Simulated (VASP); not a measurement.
# K: molecular dynamics with a monitored distance, by stops when the distance exceeds

K, Im-3m (no. 229), 16 atoms in the cell. PBE, molecular dynamics; PAW potentials K_pv (PBE set).

| Stops when the distance exceeds (Å) | Largest distance met (Å) | Steps run | Mean temperature (K) | Time (s) |
|---|---|---|---|---|
| 4.953 | 4.763 | 80 | 575 | 556 |
| 7.476 | 4.763 | 80 | 575 | 458 |

Limits: 160 fs of 16 atoms are too short for converged averages; the distance is that to the nearest periodic copy, which so small a cell caps.

## Input of the first row

INCAR:
```
GGA = PE ; PREC = Normal
ENCUT = 200 ; EDIFF = 1E-5
NELMIN = 4 ; NELM = 60
ALGO = Fast ; LREAL = Auto
LASPH = True ; ISMEAR = -1
SIGMA = 0.05 ; ISYM = 0
LWAVE = False ; LCHARG = False
IBRION = 0 ; NSW = 80
POTIM = 2.0 ; TEBEG = 600
TEEND = 600 ; ISIF = 2
MDALGO = 1 ; ANDERSEN_PROB = 0.05
RANDOM_SEED = 173444 0 0 ; VALUE_MAX = 4.953
VALUE_MIN = 2.336 ; NCORE = 2
```

KPOINTS:
```
k-points
0
Gamma
  1 1 1
```

ICONST:
```
R 1 16 7
```

POSCAR:
```
K
1.0
   10.7902340668      0.0000000000      0.0000000000
    0.0000000000     10.7902340668      0.0000000000
    0.0000000000      0.0000000000     10.7902340668
K
16
Direct
    0.0000000000      0.0000000000      0.0000000000
    0.0000000000      0.0000000000      0.5000000000
    0.0000000000      0.5000000000      0.0000000000
    0.0000000000      0.5000000000      0.5000000000
    0.5000000000      0.0000000000      0.0000000000
    0.5000000000      0.0000000000      0.5000000000
    0.5000000000      0.5000000000      0.0000000000
    0.5000000000      0.5000000000      0.5000000000
    0.2500000000      0.2500000000      0.2500000000
    0.2500000000      0.2500000000      0.7500000000
    0.2500000000      0.7500000000      0.2500000000
    0.2500000000      0.7500000000      0.7500000000
    0.7500000000      0.2500000000      0.2500000000
    0.7500000000      0.2500000000      0.7500000000
    0.7500000000      0.7500000000      0.2500000000
    0.7500000000      0.7500000000      0.7500000000
```

Commands:
```
cat potpaw_PBE.64/K_pv/POTCAR > POTCAR
mpirun -np 2 vasp_gam > vasp.out
```

Changes of the last row against the first:
```
- VALUE_MAX = 4.953
+ VALUE_MAX = 7.476
```

VASP 6.6.1 took 556 s on 2 cores (Intel Xeon Platinum 8488C (Sapphire Rapids)), a shared host.
